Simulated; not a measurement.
## Gaps and volumes of ordered (Mg,Zn)O (rocksalt)

Small ordered supercells, each relaxed with r2SCAN in a plane-wave code; x is the share of Zn. They stand for particular orderings, not for the random alloy. Simulated, non-magnetic, generated structures, which need not be known phases.

- MgZnO2 (R-3m, 4 atoms): space group R-3m (No. 166), trigonal; a = 3.001 Å, c = 14.625 Å in the conventional setting, 9.50 Å³ an atom. Around Mg lie 6 O at 2.10 Å; around Zn lie 6 O at 2.14 Å; around O lie 3 Mg at 2.10 Å and 3 Zn at 2.14 Å.
- MgZnO2 (P4/mmm, 4 atoms): it is tetragonal, P4/mmm (No. 123); a = 2.999 Å, c = 4.234 Å in the conventional setting, 9.52 Å³ an atom. Mg is surrounded by 6 O at 2.12 Å; O is surrounded by 2 Mg at 2.12 Å and 4 Zn at 2.12 Å; Zn is surrounded by 6 O at 2.12 Å; O is surrounded by 2 Zn at 2.12 Å and 4 Mg at 2.12 Å.

The end members (d direct, i indirect):
```json
{"cell": "MgO (rocksalt)", "x": "0", "volume (Å³/atom)": "9.29", "gap, PBE (eV)": "4.80 d (Γ)", "gap, r2SCAN (eV)": "5.68 d (Γ)", "gap, HSE06 (eV)": "6.54 d (Γ)"}
{"cell": "ZnO (rocksalt)", "x": "1", "volume (Å³/atom)": "9.72", "gap, PBE (eV)": "0.95 i (L → Γ)", "gap, r2SCAN (eV)": "1.57 i (L → Γ)", "gap, HSE06 (eV)": "2.74 i (L → Γ)"}
```

**Question.** Estimate the gaps of MgZnO2 (R-3m, 4 atoms), x = 0.500, and set its volume against the straight line.

**Answer.** 9.50 Å³ an atom (0.0 % from the straight line); PBE 2.68 i (T → Γ), r2SCAN 3.38 i (T → Γ), HSE06 4.47 i (T → Γ) eV.

**Question.** Estimate the gaps of MgZnO2 (P4/mmm, 4 atoms), x = 0.500, and set its volume against the straight line.

**Answer.** 9.52 Å³ an atom (+0.2 % from the straight line); PBE 1.66 i (R → Γ), r2SCAN 2.34 i (R → Γ), HSE06 3.50 i (R → Γ) eV.

The meshes of the hybrids are coarse, so their gaps aren't converged to the digits shown.

Timing: 22 timed runs behind this (inputs of 2 to 4 atoms) took 0.45 s to 2.9 min of wall time each (median 6.6 s), on 2 to 4 threads of various Arm Neoverse processors (where recorded). Of these: PBE band structure (4 runs), 0.45 to 6.7 s each; r2SCAN single point (4 runs), 0.79 to 13 s each; PBE relaxation (4 runs), 2 to 45 s each; r2SCAN relaxation (4 runs), 2.2 to 30 s each; HSE06 single point (4 runs), 9.3 s to 2.9 min each. This isn't a like-for-like benchmark. Some hosts were shared, and the program was a development build.
